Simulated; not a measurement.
LiNbO3 under strain: Quadrupolar parameters

The cell is a structure deposited in the COD, relaxed with PBE at fixed cell and then changed (z stretched by 3 %, ions relaxed).

```
Li Nb O
1.0
     2.56890    1.48316    4.63456
    -2.56890    1.48316    4.63456
     0.00000   -2.96631    4.63456
Li Nb O
2 2 6
Cartesian
  0.0000 0.0000 10.4278
  0.0000 0.0000 3.4759
  0.0000 0.0000 6.9518
  0.0000 0.0000 0.0000
  -0.6399 1.4832 8.1105
  -0.9645 -1.2957 8.1105
  1.6044 -0.1874 8.1105
  0.9645 1.2957 5.7932
  0.6399 -1.4832 5.7932
  -1.6044 0.1874 5.7932
```

Sites (sets of like atoms) are named by element and the number of their first atom in this list.

Computed with an electronic-structure code: DFT, PBE, plane waves and PAW, scalar-relativistic, 420 eV cutoff, Γ-centred 7×7×7 k-points, Fermi–Dirac smearing 0.02 eV.

Conventions: |V_zz| ≥ |V_yy| ≥ |V_xx|, η = (V_xx − V_yy)/V_zz, C_Q = eQV_zz/h.

6Li: I = 1, Q = -0.8080 mb; ⁹³Nb: I = 9/2, Q = -320.0 mb; ¹⁷O: I = 5/2, Q = -25.58 mb. Nuclear quadrupole moments: year-2017 set (Pyykkö).

**Question.** What field gradients does the calculation give at each kind of site?

**Answer.** 

| site | atoms (order as listed) | first shell | V_zz (10²¹ V/m²) | η | C_Q (MHz) |
| --- | --- | --- | --- | --- | --- |
| Li | 1, 2 | 3 O at 1.93 Å; also 6 O at 2.82 Å | 0.27 | 0.00 | -0.005 |
| Nb | 3, 4 | 6 O at 1.99 Å | -2.05 | 0.00 | 15.9 |
| O | 5, 6, 7, 8, 9, 10 | 1 Li at 1.93 Å, 2 Nb at 1.99 Å; also 2 Li at 2.82 Å | 1.08 | 0.16 | -0.668 |

An axis of threefold or higher order runs through Li and Nb, so V_zz lies along it and η is zero.

This high-symmetry form of LiNbO3 is unstable when cold, to polar shifts of Li and Nb. The symmetry of the cell holds that distortion back, wholly or in part, and it would change the field gradients, the more the larger the distortion. Without spin–orbit coupling (the program notes it for Nb) the gradients can shift by some per cent, and by up to a factor of two, as the program warns. With these PAW files V_zz is typically within 2 to 3 % of all-electron values, but misses above 10 % occur on Li.

The relaxation (4 steps) took 13 s of wall time (46 s of CPU time) and 0.57 GiB at its peak, on 4 threads of Arm Neoverse V1 (aarch64; 8 cores open to the job, memory cap 8.0 GiB, no GPU), a shared host with a load of 0.5 a core.
